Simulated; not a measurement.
## LaP in the zincblende structure

Method: PBE, scalar-relativistic; no spin polarisation; PAW, 420 eV, 10×10×10 k-mesh, Gaussian smearing of 0.05 eV. The datasets are the program's generated set soft_2.

```
La P
1.0
     0.00000    3.31378    3.31378
     3.31378    0.00000    3.31378
     3.31378    3.31378    0.00000
La P
1 1
Direct
  0.00000 0.00000 0.00000
  0.25000 0.25000 0.25000
```

This is a trial structure; measured cells of the compound in the Crystallography Open Database are in space group Fm-3m (rock salt).

The run above is the reference. The same cell was run again with other input settings; several of them aren't fit for production, so the rows show the settings' effect and aren't properties of the material.

| keys changed | outcome | ΔE (meV/atom) | P (GPa) | gap on the mesh (eV) | cell moment (μB) | largest force component (eV/Å) | SCF iterations | rough core-seconds | new warnings |
| --- | --- | --- | --- | --- | --- | --- | --- | --- | --- |
| none (reference) | converged | 0.0 | -0.1 | 1.53 | – | 0.000 | – | – | – |
| hamiltonian.hubbard: {"sites": [{"species": "La", "l": "f", "u_eff": 6.0}], "double_counting": "fll"}; scf.occupations.method: "gaussian" → "cold"; scf.occupations.width: 0.05 → 0.15 | converged | – | 0.7 | 1.42 | – | 0.000 | 8 | 6 | – |
| scf.n_extra_bands: 1; scf.eigensolver.kind: "davidson"; basis.precision: "f64"; basis.ecutwfc: 420 → "600 eV" | converged | -0.4 | -0.1 | 1.53 | – | 0.000 | 8 | 7 | – |
| crystal.symmetry: {"detect": false} | converged | 0.0 | -0.1 | 1.53 | – | 0.000 | 6 | 40 | – |
| accuracy: "high"; scf.eigensolver.kind: "davidson" | converged | 0.0 | -0.1 | 1.53 | – | 0.000 | 10 | 8 | – |

These changes also left energy (to 0.1 meV/atom), pressure, gap, moment and forces as in the reference: scf.convergence.dr2_threshold: 1e-11 | basis.ecutrho_ratio: 4 → 6.

ΔE is the energy with the smearing extrapolated to zero. It is left out where the change alters the Hamiltonian or the spin treatment. The varied runs start from atomic densities (corrected by the program's trained start where that serves), with the default search for lower states unless a row changes it.

What happens with these changes: scf.occupations.method: "gaussian" → "cold"; hamiltonian.hubbard: {"sites": [{"species": "La", "l": "f", "u_eff": 2.0}], "double_counting": "fll"}?

outcome converged, P (GPa) 0.2, gap on the mesh (eV) 1.48, largest force component (eV/Å) 0.000, SCF iterations 8, rough core-seconds 5.

What happens with these changes: hamiltonian.pseudopotentials: {"kind": "nc", "accuracy": "standard"}; kpoints.mp_grid.grid: [10, 10, 10] → [3, 3, 3]?

outcome converged, P (GPa) 0.8, gap on the mesh (eV) 1.93, largest force component (eV/Å) 0.000, SCF iterations 8, rough core-seconds 0.7, new warnings cutoff below recommended.

Other pseudopotential files need their own cutoff; where it is too low, pressure and moments show the cutoff and not the files.

1 further run (cut off, refused for memory, with changed atoms or starts, or in doubt) is left out.

Of the reference: Kohn–Sham gaps of semilocal functionals lie under measured ones, often by a third or more. Spin–orbit coupling, which matters for such heavy elements, is left out.

Hardware used for the timed runs behind this: 2 threads of Arm Neoverse V2. The hosts were shared, and the program was a development build.
